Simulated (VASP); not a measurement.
**A VASP 6.6.1 single-point calculation on LiBr**

INCAR

```
LWAVE = .FALSE.
IBRION = -1
ISMEAR = -1
NELM = 120
NBANDS = 12
ISIF = 2
EDIFF = 1E-7
SIGMA = 0.02
PREC = Accurate
NELECT = 11
GGA = PE
LASPH = .TRUE.
ENCUT = 520
LREAL = .FALSE.
LCHARG = .FALSE.
NSW = 0
```

KPOINTS

```
KPOINTS created by Atomic Simulation Environment
0
Monkhorst-Pack
8 8 8
0 0 0
```

POSCAR

```
Li Br
 1.0000000000000000
    -0.0547913009000000    2.7395650435999999    2.7395650435999999
     2.7395650435999999   -0.0547913009000000    2.7395650435999999
     2.6847737427000000    2.6847737427000000    0.0000000000000000
 Li  Br
   1   1
Cartesian
  0.0000000000000000  0.0000000000000000  0.0000000000000000
  2.6847737427000000  2.6847737427000000  2.7395650435999999
```

The recommended PBE PAW datasets give the neutral cell 10 valence electrons.

Command

```
mpirun -np 1 vasp_std
```

OSZICAR

```
N       E                     dE             d eps       ncg     rms          rms(c)
DAV:   1     0.510553223470E+02    0.51055E+02   -0.40203E+03  3456   0.789E+02
DAV:   2     0.279616545919E+01   -0.48259E+02   -0.46156E+02  4456   0.147E+02
DAV:   3    -0.137336670987E-01   -0.28099E+01   -0.27711E+01  4504   0.359E+01
DAV:   4    -0.880541831609E-01   -0.74321E-01   -0.73846E-01  4756   0.575E+00
DAV:   5    -0.891859751766E-01   -0.11318E-02   -0.11298E-02  4504   0.577E-01    0.222E+01
DAV:   6    -0.286056342283E+00   -0.19687E+00   -0.53248E-01  4168   0.327E+00    0.116E+01
DAV:   7    -0.287084909573E+00   -0.10286E-02   -0.17651E-02  4044   0.889E-01    0.216E+00
DAV:   8    -0.287285303590E+00   -0.20039E-03   -0.60886E-04  5096   0.160E-01    0.217E-01
DAV:   9    -0.287295806552E+00   -0.10503E-04   -0.43869E-05  4180   0.410E-02    0.815E-02
DAV:  10    -0.287298479238E+00   -0.26727E-05   -0.20896E-05  4092   0.296E-02    0.273E-02
DAV:  11    -0.287296033692E+00    0.24455E-05   -0.82481E-06  4328   0.154E-02    0.646E-03
DAV:  12    -0.287296197074E+00   -0.16338E-06   -0.51827E-07  4268   0.457E-03    0.793E-03
DAV:  13    -0.287296215313E+00   -0.18239E-07   -0.37150E-07  3752   0.291E-03
   1 F= -.28729622E+00 E0= -.28590096E+00  d E =-.279052E-02
```

From OUTCAR

```
k-points           NKPTS =    144   k-points in BZ     NKDIM =    144   number of bands    NBANDS=     12

   NELECT =      11.0000    total number of electrons

   dimension x,y,z NGX =    30 NGY =   30 NGZ =   28
   dimension x,y,z NGXF=    60 NGYF=   60 NGZF=   56

  energy-cutoff  :      520.00
  volume of cell :       41.11
      direct lattice vectors                 reciprocal lattice vectors
    -0.054791301  2.739565044  2.739565044    -0.178932083  0.178932083  0.182510724
     2.739565044 -0.054791301  2.739565044     0.178932083 -0.178932083  0.182510724
     2.684773743  2.684773743  0.000000000     0.186235433  0.186235433 -0.182510724

 k-points in reciprocal lattice and weights: KPOINTS created by Atomic Simulation Env
   0.06250000  0.06250000  0.06250000       0.004
   0.18750000  0.06250000  0.06250000       0.008
   0.31250000  0.06250000  0.06250000       0.008
   0.43750000  0.06250000  0.06250000       0.008
  -0.43750000  0.06250000  0.06250000       0.008
  -0.31250000  0.06250000  0.06250000       0.008
  -0.18750000  0.06250000  0.06250000       0.008
  -0.06250000  0.06250000  0.06250000       0.008
   ...

 E-fermi :   6.4201

 k-point     1 :       0.0625    0.0625    0.0625
  band No.  band energies     occupation
      1     -43.6034      2.00000
      2     -13.5279      2.00000
      3      -0.1620      2.00000
      4      -0.1358      2.00000
      5       0.0020      2.00000
      6       4.6326      2.00000
      7       9.8812      0.00000
      8       9.9759      0.00000
      9      10.3334      0.00000
     10      11.3694      0.00000
     11      11.4447      0.00000
     12      12.0881      0.00000

 k-point     2 :       0.1875    0.0625    0.0625
  band No.  band energies     occupation
      1     -43.6032      2.00000
      2     -13.4436      2.00000
      3      -0.9491      2.00000
      4      -0.2069      2.00000
      5      -0.0136      2.00000
      6       5.2883      2.00000
      7       9.0451      0.00000
      8       9.7447      0.00000
      9       9.8911      0.00000
     10      10.6456      0.00000
     11      11.9963      0.00000
     12      12.4563      0.00000

 k-point     3 :       0.3125    0.0625    0.0625
  band No.  band energies     occupation
      1     -43.6027      2.00000
      2     -13.2732      2.00000
      3      -2.0583      2.00000
      4      -0.3363      2.00000
      5      -0.0998      2.00000
      6       5.6978      2.00000
      7       8.6109      0.00000
      8       8.9160      0.00000
      9       9.3263      0.00000
     10      11.7611      0.00000
     11      12.7451      0.00000
     12      13.3767      0.00000

 k-point     4 :       0.4375    0.0625    0.0625
  band No.  band energies     occupation
      1     -43.6024      2.00000
      2     -13.1095      2.00000
      3      -2.8668      2.00000
      4      -0.4076      2.00000
      5      -0.2168      2.00000
      6       5.4905      2.00000
      7       7.9910      0.00000
      8       8.2431      0.00000
      9      10.6148      0.00000
     10      13.2028      0.00000
     11      13.5745      0.00000
     12      15.2167      0.00000

 ...

  Total        9.3788917      9.3788917      9.4434737     -0.3328502     -0.0000000     -0.0000000
  in kB      365.5619719    365.5619719    368.0791919    -12.9735340     -0.0000000     -0.0000000
  external PRESSURE =     366.4010452 kB  Pullay stress =       0.0000000 kB

 POSITION                                       TOTAL-FORCE (eV/Angst)
 -----------------------------------------------------------------------------------
      0.00000      0.00000      0.00000        -0.000000     -0.000000     -0.000000
      2.68477      2.68477      2.73957         0.000000      0.000000      0.000000
 -----------------------------------------------------------------------------------
    total drift:                               -0.000000     -0.000000      0.000000

  FREE ENERGIE OF THE ION-ELECTRON SYSTEM (eV)
  ---------------------------------------------------
  free  energy   TOTEN  =        -0.2872962153 eV

  energy  without entropy=       -0.2845056991  energy(sigma->0) =       -0.28590096
```

It converged. Results: pressure 36.6 GPa.

The cell is charged and sits in a uniform background. The shifted mesh misses Γ, so a band edge there is missed.

On sound settings PBE gives a gap of 4.86 eV on its mesh and a pressure of 0.5 GPa for the intended cell.

The run took about 52 s on one core of a shared host (Intel Xeon Platinum 8488C) and held 0.21 GiB at most.
